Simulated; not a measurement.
## Notes on a calculation: NaTl-type LaHg

Method: PBEsol, scalar-relativistic; no spin polarisation; PAW, 420 eV, 8×8×8 k-mesh, Gaussian smearing of 0.05 eV. The datasets are the program's generated set soft_2.

This is a trial structure; measured cells of the compound in the Crystallography Open Database are in space group Pm-3m.

The start:

```
CELL_PARAMETERS angstrom
0.00000 3.80018 3.80018
3.80018 0.00000 3.80018
3.80018 3.80018 0.00000
ATOMIC_POSITIONS crystal
La 0.75000 0.75000 0.75000
La 0.50000 0.50000 0.50000
Hg 0.00000 0.00000 0.00000
Hg 0.25000 0.25000 0.25000
```

The first steps of the search for zero pressure:

| run | level | k-mesh | kind | V (Å³/atom) | P (GPa) | gap on the mesh (eV) |
| --- | --- | --- | --- | --- | --- | --- |
| 1 | PBEsol | 8×8×8 | fixed cell | 27.44 | -2.9 | metal |
| 2 | PBEsol | 8×8×8 | fixed cell | 26.91 | -2.1 | metal |

Question: At which volume does PBEsol reach zero pressure?

Answer: 25.88 Å³/atom, about 5.7 % under the start.

The steps that followed:

| run | level | k-mesh | kind | V (Å³/atom) | P (GPa) | E − E(final) (meV/atom) | gap on the mesh (eV) |
| --- | --- | --- | --- | --- | --- | --- | --- |
| 3 | PBEsol | 8×8×8 | fixed cell | 25.83 | 0.1 | 0.0 | metal |
| 4 | PBEsol | 8×8×8 | fixed cell | 25.88 | 0.0 | 0.0 | metal |

The final structure (symmetry read at 0.01 Å). The structure is cubic, space group Fd-3m (No. 227). Conventional cell: a = 7.453 Å, b = 7.453 Å, c = 7.453 Å, α = 90.00°, β = 90.00°, γ = 90.00°. La (site symmetry -43m) is surrounded by 4 La at 3.23 Å and 4 Hg at 3.23 Å. Around Hg (site symmetry -43m) lie 4 La at 3.23 Å and 4 Hg at 3.23 Å. (Neighbours are counted to 15 % beyond the shortest distance.)

| atom | site | symmetry | x | y | z |
| --- | --- | --- | --- | --- | --- |
| La | 8a | -43m | 0.2500 | 0.2500 | 0.2500 |
| Hg | 8b | -43m | 0.0000 | 0.0000 | 0.5000 |

At the final geometry the gap, band path included, is zero (metallic). The equation of state gives B0 = 59 GPa and B0′ = 4.9. Against the elements' standard states, run alike and uncorrected, the formation energy is -0.23 eV/atom. The runs in the table took roughly 0.9 core-minutes.

Scalar-relativistic only: spin–orbit splittings of the heavy atoms' levels are missing.
